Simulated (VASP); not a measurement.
# WS2 in VASP: single point with PBEsol+D3(BJ)

Aim: the single point of WS2 with PBEsol+D3(BJ).

Program: VASP 6.6.1. These are calculated values, not measurements. Logs are shortened: lines on timing, memory, paths and dates and some standing lists are left out, and cuts for length are marked.

**1. The structure**

The cell holds a slab with vacuum, 3 atoms: a = 3.179 Å, b = 3.179 Å, c = 21.340 Å, α = 90.00°, β = 90.00°, γ = 120.00°.

The cell was built by a generator and needn't be a form met in nature.

**2. Single point, PBEsol+D3(BJ)**

Contents of INCAR:

```
  PREC = Accurate
  ENCUT = 520
  EDIFF = 1E-7
  ISMEAR = 0
  SIGMA = 0.04
  LREAL = F
  LASPH = T
  NELM = 100
  ALGO = Fast
  ISIF = 2
  LWAVE = F
  LCHARG = T
  LDIPOL = T
  IDIPOL = 3
  DIPOL = 0.5 0.5 0.430
  GGA = PS
  IVDW = 12
  LELF = T
  LVHAR = T
  LVACPOTAV = T
  NBANDS = 20
```

Contents of KPOINTS:

```
regular mesh
0
Gamma
  12 12 1
```

Contents of POSCAR:

```
WS2
1.0
    3.1788996556      0.0000000000      0.0000000000
   -1.5894498278      2.7530078579      0.0000000000
    0.0000000000      0.0000000000     21.3400000000
S W
2 1
Direct
    0.6666666667      0.3333333333      0.3577073666
    0.6666666667      0.3333333333      0.5031260313
    0.3333333333      0.6666666667      0.4304549618
```

Potentials or basis: VASP PAW PBE potentials, release 64 (S, W_sv).

Run with:

```bash
cat potpaw_PBE.64/S/POTCAR potpaw_PBE.64/W_sv/POTCAR > POTCAR
mpirun -np 1 vasp_std > vasp.out
```

OUTCAR:

```text
PREC = Accurate
   ENCUT = 520
   EDIFF = 1E-7
   ISMEAR = 0
   LREAL = F
   LASPH = T
   NELM = 100
   ISIF = 2
   GGA = PS
   IVDW = 12
 IVDW          = 12

 ion  position               nearest neighbor table
   1  0.667  0.333  0.358-   3 2.40   3 2.40   3 2.40
   2  0.667  0.333  0.503-   3 2.40   3 2.40   3 2.40
   3  0.333  0.667  0.430-   2 2.40   2 2.40   2 2.40   1 2.40   1 2.40   1 2.40

  LATTYP: Found a hexagonal cell.
 ALAT       =     3.1788996556
 C/A-ratio  =     6.7130146629

  Lattice vectors:

 A1 = (   3.1788996556,   0.0000000000,   0.0000000000)
 A2 = (  -1.5894498278,   2.7530078579,   0.0000000000)
 A3 = (   0.0000000000,   0.0000000000,  21.3400000000)

Analysis of symmetry for initial positions (statically):
=====================================================================
 Subroutine PRICEL returns:
 Original cell was already a primitive cell.

 Routine SETGRP: Setting up the symmetry group for a
 hexagonal supercell.

 Subroutine GETGRP returns: Found  6 space group operations
 (whereof  6 operations were pure point group operations)
 out of a pool of 24 trial point group operations.

The static configuration has the point symmetry C_3v.

Analysis of symmetry for dynamics (positions and initial velocities):
=====================================================================
 Subroutine PRICEL returns:
 Original cell was already a primitive cell.

 Routine SETGRP: Setting up the symmetry group for a
 hexagonal supercell.

 Subroutine GETGRP returns: Found  6 space group operations
 (whereof  6 operations were pure point group operations)
 out of a pool of 24 trial point group operations.

The dynamic configuration has the point symmetry C_3v.

 Subroutine INISYM returns: Found  6 space group operations
 (whereof  6 operations are pure point group operations),
 and found     1 'primitive' translations

----------------------------------------------------------------------------------------

                                     Primitive cell

  volume of cell :     186.7578

  direct lattice vectors                    reciprocal lattice vectors
     3.178899656  0.000000000  0.000000000     0.314574258  0.181619532  0.000000000
    -1.589449828  2.753007858  0.000000000     0.000000000  0.363239065  0.000000000
     0.000000000  0.000000000 21.340000000     0.000000000  0.000000000  0.046860356

  length of vectors
     3.178899656  3.178899656 21.340000000     0.363239065  0.363239065  0.046860356

  position of ions in fractional coordinates (direct lattice)
     0.666666667  0.333333333  0.357707367
     0.666666667  0.333333333  0.503126031
     0.333333333  0.666666667  0.430454962

  ion indices of the primitive-cell ions
   primitive index   ion index
                 1           1
                 2           2
                 3           3

----------------------------------------------------------------------------------------

 KPOINTS: regular mesh

Automatic generation of k-mesh.
 Grid dimensions read from file:
 generate k-points for:   12   12    1

 Generating k-lattice:

  Cartesian coordinates                     Fractional coordinates (reciprocal lattice)
     0.026214521  0.015134961  0.000000000     0.083333333  0.000000000  0.000000000
     0.000000000  0.030269922  0.000000000     0.000000000  0.083333333  0.000000000
     0.000000000  0.000000000  0.046860356     0.000000000  0.000000000  1.000000000

  Length of vectors
     0.030269922  0.030269922  0.046860356

  Shift w.r.t. Gamma in fractional coordinates (k-lattice)
     0.000000000  0.000000000  0.000000000

 Subroutine IBZKPT returns following result:
 ===========================================

 Found     19 irreducible k-points:

 Following reciprocal coordinates:
            Coordinates               Weight
  0.000000  0.000000  0.000000      1.000000
  0.083333  0.000000  0.000000      6.000000
  0.166667  0.000000  0.000000      6.000000
  0.250000  0.000000  0.000000      6.000000
  0.333333  0.000000  0.000000      6.000000
  0.416667 -0.000000  0.000000      6.000000
[... 11 lines left out ...]
  0.333333  0.250000  0.000000     12.000000
  0.333333  0.333333  0.000000      2.000000
   k-points           NKPTS =     19   k-points in BZ     NKDIM =     19   number of bands    NBANDS=     20
   number of dos      NEDOS =    301   number of ions     NIONS =      3
   total plane-waves  NPLWV =  92160
   dimension x,y,z NGX =    24 NGY =   24 NGZ =  160
   dimension x,y,z NGXF=    48 NGYF=   48 NGZF=  320
   ions per type =               2   1
   NGX,Y,Z   is equivalent  to a cutoff of  12.55, 12.55, 12.46 a.u.
   NGXF,Y,Z  is equivalent  to a cutoff of  25.10, 25.10, 24.93 a.u.
 SYSTEM =  unknown system
   PREC   = accura    normal or accurate (medium, high low for compatibility)
   ISTART =      0    job   : 0-new  1-cont  2-samecut
   ICHARG =      2    charge: 1-file 2-atom 10-const
   ISPIN  =      1    spin polarized calculation?
   LNONCOLLINEAR =      F non collinear calculations
   LSORBIT =      F    spin-orbit coupling
   LASPH  =      T    aspherical Exc in radial PAW
   ENCUT  =  520.0 eV  38.22 Ry    6.18 a.u.   5.91  5.91 39.68*2*pi/ulx,y,z
   NELM   =    100;   NELMIN=  2; NELMDL= -5     # of ELM steps
   EDIFF  = 0.1E-06   stopping-criterion for ELM
   LREAL  =      F    real-space projection
   EDIFFG = 0.1E-05   stopping-criterion for IOM
   NSW    =      0    number of steps for IOM
   IBRION =     -1    ionic relax: 0-MD 1-quasi-New 2-CG
   NFREE  =      0    steps in history (QN), initial steepest desc. (CG)
   ISIF   =      2    stress and relaxation
   ISYM   =      2    0-nonsym 1-usesym 2-fastsym
   POTIM  = 0.5000    time-step for ionic-motion
   TEBEG  =    0.0;   TEEND  =   0.0 temperature during run
   PSTRESS=    0.0 pullay stress
   NELECT =      26.0000    total number of electrons
   NUPDOWN=      -1.0000    fix difference up-down
   EMIN   =  10.00;   EMAX   =-10.00  energy-range for DOS
   EFERMI =   0.00;   METHOD = LEGACY
   ISMEAR =     0;   SIGMA  =   0.04  broadening in eV -4-tet -1-fermi 0-gaus
   EFERMI_NEDOS =   21; number of points for ismear=-14 and -15
   IALGO  =     68    algorithm
   IMIX   =      4    mixing-type and parameters
     AMIX     =   0.40;   BMIX     =  1.00
     AMIX_MAG =   1.60;   BMIX_MAG =  1.00
  volume/ion in A,a.u.               =      62.25       420.10
  Fermi-wavevector in a.u.,A,eV,Ry     =   0.848476  1.603388  9.794998  0.719912
  Thomas-Fermi vector in A             =   1.964146
   LORBIT       =      0    0 simple, 1 ext, 2 COOP (PROOUT), +10 PAW based schemes
   GGA     = PS    functional components
   LHFCALC =     F    Hartree Fock is set to
   AEXX    =    0.0000 exact exchange contribution
   IVDW    =    12    specifies the selected vdW correction
   LEPSILON=     F    determine dielectric tensor
   LRPA    =     F    only Hartree local field effects (RPA)
 non-spin polarized calculation
 RMM-DIIS sequential band-by-band and
 Gauss-broadening in eV      SIGMA  =   0.04
  energy-cutoff  :      520.00
  volume of cell :      186.76
 maximum number of plane-waves:      5063
 NGX is ok and might be reduce to    24
   NGX = 11   NGY = 11   NGZ = 79

 dipolmoment           0.000000      0.000000     -0.000176 electrons x Angstroem

 number of electron      26.0000000 magnetization

 dipolmoment           0.000000      0.000000      0.000043 electrons x Angstroem

 Free energy of the ion-electron system (eV)
  ---------------------------------------------------
  ext. energy  EPLUGINS =         0.00000000
  ---------------------------------------------------
  free energy    TOTEN  =       -25.23818075 eV

  energy without entropy =      -25.23818075  energy(sigma->0) =      -25.23818075

 E-fermi :  -1.7564     XC(G=0):  -3.6469

 val. band max:       -2.1748707265   @ k =   0.0000   0.0000   0.0000
 cond. band min:      -0.4183998052   @ k =   0.3333   0.3333   0.0000
 fundamental gap:      1.7564709213
 Fermi energy:        -1.7564232277

 k-point     1 :       0.0000    0.0000    0.0000
  band No.  band energies     occupation
      1     -76.1297      2.00000
      2     -40.3834      2.00000
      3     -40.2282      2.00000
      4     -40.2282      2.00000
      5     -16.9958      2.00000
      6     -15.2744      2.00000
[... 12 lines left out ...]
     19       3.3104      0.00000
     20       3.3961      0.00000

 k-point     2 :       0.0833    0.0000    0.0000
  band No.  band energies     occupation
      1     -76.1285      2.00000
      2     -40.3791      2.00000
      3     -40.2518      2.00000
      4     -40.2337      2.00000
      5     -16.8792      2.00000
      6     -15.2334      2.00000
[... 12 lines left out ...]
     19       3.4483      0.00000
     20       3.7047      0.00000

 k-point     3 :       0.1667    0.0000    0.0000
  band No.  band energies     occupation
      1     -76.1254      2.00000
      2     -40.3675      2.00000
      3     -40.3155      2.00000
      4     -40.2485      2.00000
      5     -16.5470      2.00000
      6     -15.1171      2.00000
[... 12 lines left out ...]
     19       3.8470      0.00000
     20       4.4088      0.00000

 k-point     4 :       0.2500    0.0000    0.0000
  band No.  band energies     occupation
      1     -76.1211      2.00000
      2     -40.4014      2.00000
      3     -40.3517      2.00000
      4     -40.2688      2.00000
      5     -16.0537      2.00000
      6     -14.9462      2.00000
[... 314 lines left out ...]
 k-point    18 :       0.3333    0.2500    0.0000
  band No.  band energies     occupation
      1     -76.1109      2.00000
      2     -40.5111      2.00000
      3     -40.4081      2.00000
      4     -40.3140      2.00000
      5     -14.6046      2.00000
      6     -14.4242      2.00000
[... 12 lines left out ...]
     19       5.5922      0.00000
     20       6.9762      0.00000

 k-point    19 :       0.3333    0.3333    0.0000
  band No.  band energies     occupation
      1     -76.1103      2.00000
      2     -40.4845      2.00000
      3     -40.4490      2.00000
      4     -40.3118      2.00000
      5     -14.5102      2.00000
      6     -14.3824      2.00000
[... 12 lines left out ...]
     19       4.9001      0.00000
     20       7.1745      0.00000

------------------------ aborting loop because EDIFF is reached ----------------------------------------

 Edisp (eV)   -0.73294

 E8    (eV) :    -0.4937

  FORCE on cell =-STRESS in cart. coord.  units (eV):
  Direction    XX          YY          ZZ          XY          YZ          ZX
  --------------------------------------------------------------------------------------
  -------------------------------------------------------------------------------------
  Total      -1.66260    -1.66260     0.08488    -0.00000    -0.00000     0.00000
  in kB     -14.26325   -14.26325     0.72818    -0.00000    -0.00000     0.00000
  external pressure =       -9.27 kB  Pullay stress =        0.00 kB

 VOLUME and BASIS-vectors are now :
 -----------------------------------------------------------------------------
  energy-cutoff  :      520.00
  volume of cell :      186.76
      direct lattice vectors                 reciprocal lattice vectors
     3.178899656  0.000000000  0.000000000     0.314574258  0.181619532  0.000000000
    -1.589449828  2.753007858  0.000000000     0.000000000  0.363239065  0.000000000
     0.000000000  0.000000000 21.340000000     0.000000000  0.000000000  0.046860356

 POSITION                                       TOTAL-FORCE (eV/Angst)
 -----------------------------------------------------------------------------------
      1.58945      0.91767      7.63348        -0.000000      0.000000     -0.023973
      1.58945      0.91767     10.73671         0.000000     -0.000000      0.051124
     -0.00000      1.83534      9.18591        -0.000000     -0.000000     -0.027151
 -----------------------------------------------------------------------------------
    total drift:                                0.000000      0.000000     -0.000171

  FREE ENERGIE OF THE ION-ELECTRON SYSTEM (eV)
  ---------------------------------------------------
  free  energy   TOTEN  =       -25.9711226102 eV

  energy  without entropy=      -25.9711226102  energy(sigma->0) =      -25.97112261

 vacuum level on the upper side and lower side of the slab         3.561         3.560
```

Wall time 64 s (1 thread of Intel Xeon Platinum 8488C (Sapphire Rapids), shared host); peak memory 0.32 GiB.

What came out:

* Free energy: -25.9711 eV
* Largest force: 0.051 eV/Å
* Band gap on the k mesh: 1.76 eV, indirect (least direct gap 1.78 eV)
* Dispersion energy per atom: -0.244 eV
* Ionisation potential of the upper face: 5.74 eV

Forces in eV/Å, atoms in the order of the input:
```
S    0.000  0.000 -0.024
S    0.000  0.000  0.051
W    0.000  0.000 -0.027
```

Levels at points of the mesh, in eV from the valence-band top:
```tsv
k point	band 11	band 12	band 13	band 14	band 15	band 16
(0.00, 0.00, 0.00)	-1.69	-1.69	0.00	2.90	2.90	3.12
(0.50, 0.00, 0.00)	-2.09	-1.30	-0.94	2.84	3.31	4.07
```

Caveat: the PAW data sets were made with another functional, which shifts forces and pressure a little; spin-orbit coupling is left out, which moves the levels of the heavy elements.
